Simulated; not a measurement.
**Energy ranking of MgZr2O2 structures**

Level of theory: DFT PBE, scalar-relativistic, plane waves, PAW. All cells share a 420 eV cutoff and Γ-centred k meshes spaced at most about 0.3 Å⁻¹ (about 0.25 or finer for metals, 2π included). Spin is collinear in cells that carry moments; the others ran without spin or lost their moments.

Formation energies are uncorrected and refer to the elements' standard structures at the same level (O₂ as a molecule).

All energies are static (0 K, no zero-point motion). Only the structures computed here compete, so a lower one can exist. For metals, differences of a few meV/atom aren't resolved. The magnetic state reached may not be the lowest.

Invented guesses were relaxed alike, and ends that match in structure, energy and magnetic state were merged. ΔE counts from the first row. Coordination counts O atoms around Mg and Zr (those within 1.25 times the shortest such distance or 1.15 times the sum of covalent radii, 1.27 where that leaves under three; the shortest distance is added where it exceeds 1.18 times the sum of covalent radii; a slash parts the counts of unlike sites). The ends were matched against large subsets of the Crystallography Open Database and the Materials Project, so a missing match doesn't prove that a structure is unreported.

| # | reached from | type and space group | atoms | Å³/atom | coordination | ΔE (meV/atom) | gap on mesh (eV) | moments | in databases |
| --- | --- | --- | --- | --- | --- | --- | --- | --- | --- |
| 1 | random cell | P4/mmm (No. 123) | 5 | 16.7 | Mg 4, Zr 2 | 0 | 0.00 | none | no match |
| 2 | random cell | I4/mmm (No. 139) | 5 | 27.2 | Mg 8 from 3.5 Å, Zr 2 | 586 | 0.00 | none | no match |
| 3 | random cell | P4/mmm (No. 123) | 5 | 27.2 | Mg 8 from 3.5 Å, Zr 2 | 595 | 0.00 | none | no match |
| 4 | random cell | P4/mmm (No. 123) | 5 | 21.9 | Mg 4, Zr 4/8 from 3.8 Å | 627 | 0.00 | parallel, 1.3 μB | no match |
| 5 | random cell | P6/mmm (No. 191) | 5 | 19.7 | Mg 6, Zr 6 from 3.7 Å | 1910 | 0.00 | none | no match |

The lowest: Space group P4/mmm (No. 123), tetragonal, a = 4.458 Å, c = 4.212 Å. Around Mg lie 4 O at 2.23 Å and 8 Zr at 3.07 Å; Zr is surrounded by 2 O at 2.11 Å, 4 Mg at 3.07 Å and 4 Zr at 3.15 Å; around O lie 2 Zr at 2.11 Å and 2 Mg at 2.23 Å. Its energy over the elements is −1.57 eV/atom. It lies below the elements, which doesn't yet make it stable against other compounds or structures. An observed structure of this formula, if there is one, may be missing.

```cif
data_structure
_symmetry_space_group_name_H-M 'P4/mmm'
_symmetry_Int_Tables_number 123
_cell_length_a 4.4576
_cell_length_b 4.4576
_cell_length_c 4.2118
_cell_angle_alpha 90.000
_cell_angle_beta 90.000
_cell_angle_gamma 90.000
_cell_volume 83.69
loop_
_atom_site_label
_atom_site_type_symbol
_atom_site_symmetry_multiplicity
_atom_site_Wyckoff_symbol
_atom_site_fract_x
_atom_site_fract_y
_atom_site_fract_z
_atom_site_occupancy
Mg1 Mg 1 c 0.50000 0.50000 0.00000 1
Zr1 Zr 2 e 0.50000 0.00000 0.50000 1
O1 O 2 f 0.50000 0.00000 0.00000 1
```

The second: Space group I4/mmm (No. 139), tetragonal, a = 5.839 Å, c = 7.975 Å. Mg has 4 Zr at 2.92 Å and 8 O at 3.54 Å; Zr is surrounded by 2 O at 1.99 Å and 2 Mg at 2.92 Å; O is surrounded by 2 Zr at 1.99 Å and 4 Mg at 3.54 Å. Counting O atoms around Mg and Zr, the first has Mg 4, Zr 2 and the second has Mg 8 from 3.5 Å, Zr 2. Shaken at random and relaxed again, row 1 came back. Cells without such a test can be saddle points.

```cif
data_structure
_symmetry_space_group_name_H-M 'P 1'
_symmetry_Int_Tables_number 1
_cell_length_a 5.7398
_cell_length_b 5.7398
_cell_length_c 5.7398
_cell_angle_alpha 118.858
_cell_angle_beta 118.858
_cell_angle_gamma 91.989
_cell_volume 135.94
loop_
_atom_site_label
_atom_site_type_symbol
_atom_site_fract_x
_atom_site_fract_y
_atom_site_fract_z
_atom_site_occupancy
Mg1 Mg 0.50000 0.50000 0.00000 1
Zr1 Zr 0.50000 0.00000 0.50000 1
Zr2 Zr 0.00000 0.50000 0.50000 1
O1 O 0.75000 0.25000 0.50000 1
O2 O 0.25000 0.75000 0.50000 1
```

Some types were kept out of the candidates beforehand, so the set may lack a known form.
